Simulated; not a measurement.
BaCeO$_{3}$ under several functionals and dispersion corrections (calculated)

Starting cell:

```yaml
crystal:
  lattice:
    - [4.37700, 0.00000, 0.00000]
    - [0.00000, 4.37700, 0.00000]
    - [0.00000, 0.00000, 4.37700]
  atoms:
    - { symbol: Ba, position: [0.00000, 0.00000, 0.00000] }
    - { symbol: Ce, position: [0.50000, 0.50000, 0.50000] }
    - { symbol: O, position: [0.00000, 0.50000, 0.50000] }
    - { symbol: O, position: [0.50000, 0.50000, 0.00000] }
    - { symbol: O, position: [0.50000, 0.00000, 0.50000] }
```

Plane waves and PAW, scalar-relativistic (no spin–orbit coupling), 6×6×6 k-mesh. No spin polarisation. In the setting of the table the starting cell (space group Pm-3m) has 4.377 × 4.377 × 4.377 Å. Each functional was followed to zero pressure by scaling the cell, shape and atoms held, then fitted over four more volumes within ±4 % of it.

Question: What cell, stiffness and gap does each give?

Answer: 
| functional | V0 (Å³/atom) | cell | B0 (GPa) | B′ from the pressures | gap on the mesh | cutoff (eV) |
| --- | --- | --- | --- | --- | --- | --- |
| LDA | 16.78 | 4.378 × 4.378 × 4.378 Å | 130 | 4.3 | 2.35 eV | 420 |
| PBEsol + D3(BJ) | 16.88 | 4.385 × 4.385 × 4.385 Å | 128 | 4.3 | 2.37 eV | 420 |
| PBEsol | 17.20 | 4.414 × 4.414 × 4.414 Å | 121 | 4.3 | 2.35 eV | 420 |

The volumes span 2.5 %, from LDA to PBEsol, and the stiffness falls as the cell grows. Adding D3(BJ) to PBEsol pulls the cell in by 1.9 %.

Caveats: gaps at these levels are rough, and mostly too small; the cell was built on a prototype listed for this compound, which may not be its ambient form.

Points behind the fit for LDA:

| V (Å³/atom) | E − Emin (meV/atom) | P (GPa) |
| --- | --- | --- |
| 16.111 | 11.75 | 5.81 |
| 16.447 | 2.86 | 2.75 |
| 16.783 | 0.00 | 0.00 |
| 17.118 | 2.64 | -2.48 |
| 17.454 | 10.17 | -4.71 |

Time and hardware: 18 of the runs behind this (inputs of 5 atoms) needed 0.74 to 0.86 s of wall time each (median 0.78 s), on 8 threads of Arm Neoverse V1. Among them: LDA single point (6 runs), 0.74 to 0.86 s each; PBEsol single point (6 runs), 0.76 to 0.8 s each. Launch command: `dft run input.yaml --threads 8 --pin off --max-ram 12288MiB --backend cpu --events-out ev --progress --plain --runs-dir out`. The times give a sense of scale, and aren't a controlled comparison. The hosts were shared, so the times are rough. The program was a development build.
